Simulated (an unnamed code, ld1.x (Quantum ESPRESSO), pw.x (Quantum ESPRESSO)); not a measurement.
**Equation-of-state test of one TM potential (Pb)**

- Element: Pb
- Generator: ld1.x (Quantum ESPRESSO) 7.5
- Type: norm-conserving Troullier–Martins (Kleinman–Bylander form)
- Functional: LDA (PW92)
- Relativity: scalar-relativistic
- Frozen core: [Xe] 4f14
- Valence charge: 14
- Reference configuration: 5d10 6s2 6p2
- Partial waves: 6s (bound): rc 1.75 bohr; 6p (bound): rc 2.30 bohr; 5d (bound): rc 1.70 bohr
- Local potential: the d channel
- Core correction: a·sin(br)/r model core inside 0.95 bohr

Atomic tests: cutoffs needed: 55 Ry and 90 Ry (the cutoffs (Ry, on a coarse ladder) from which the occupation-weighted sum of valence levels, in a spherical-Bessel basis at the reference potential, stays within 10 and 1 mRy of its value at 400 Ry); ghost test: ghost states, extra bound levels that the all-electron valence spectrum of the same l lacks: s at -92.9 eV, p at -24.2 eV; a true bound ghost makes a file unfit for plane-wave use (spherical-Bessel basis up to 400 Ry, 20 bohr box); configuration tests: 2 of 9 tests not solved or not reliable.

Crystal test: bcc Pb in pw.x 7.5, no spin, 12³ k-points, Fermi–Dirac smearing 0.01 Ry, cutoffs 110/440 Ry. The reference is all-electron LAPW (unnamed code) with the same functional, mesh and smearing; V0 and B0 come from Birch–Murnaghan fits to the pressures at five volumes. Errors are pseudo minus all-electron; Δ is the rms difference of the E(V) curves that follow from these fits, minima aligned, over ±6 % about the mean V0. Mesh and smearing are coarse, so the numbers serve the comparison and aren't converged zero-temperature values; the lattice is a test structure that the element need not adopt.

```tsv
V (Å³/atom)	P all-electron (GPa)	P pseudo (GPa)
27.655	2.69	-10.98
28.383	1.15	-10.45
29.111	-0.18	-9.94
29.839	-1.33	-9.43
30.567	-2.32	-8.94
```

All-electron: a0 = 3.871 Å (V0 = 29.01 Å³/atom), B0 = 50.3 GPa.

Pseudopotential: mean pressure error (GPa): -9.95. The pressure does not cross zero within the volumes sampled, so no fit is given. This is a poor potential for the solid. The pseudo pressure rises with volume over the whole range, a mechanical instability. Note: ghost states, extra bound levels that the all-electron valence spectrum of the same l lacks: s at -92.9 eV, p at -24.2 eV. A true bound ghost makes a file unfit for plane-wave use. Atomic configuration tests: 2 of 9 tests not solved or not reliable.

**Question.** At the middle volume, how do free energy and pressure move when the wave cutoff is lowered (ecutrho kept at four times it)?

**Answer.**

| cutoff (Ry) | shift of F (meV/atom) | shift of P (GPa) |
| --- | --- | --- |
| 50 | +377.3 | -6.04 |
| 66 | +97.8 | -1.71 |
| 88 | +16.9 | -0.38 |

The run at the middle volume (72 k-points, 11 iterations) took about 77 s on one core of a shared host (Neoverse-V2, 96 threads, 742 GiB, load 68).
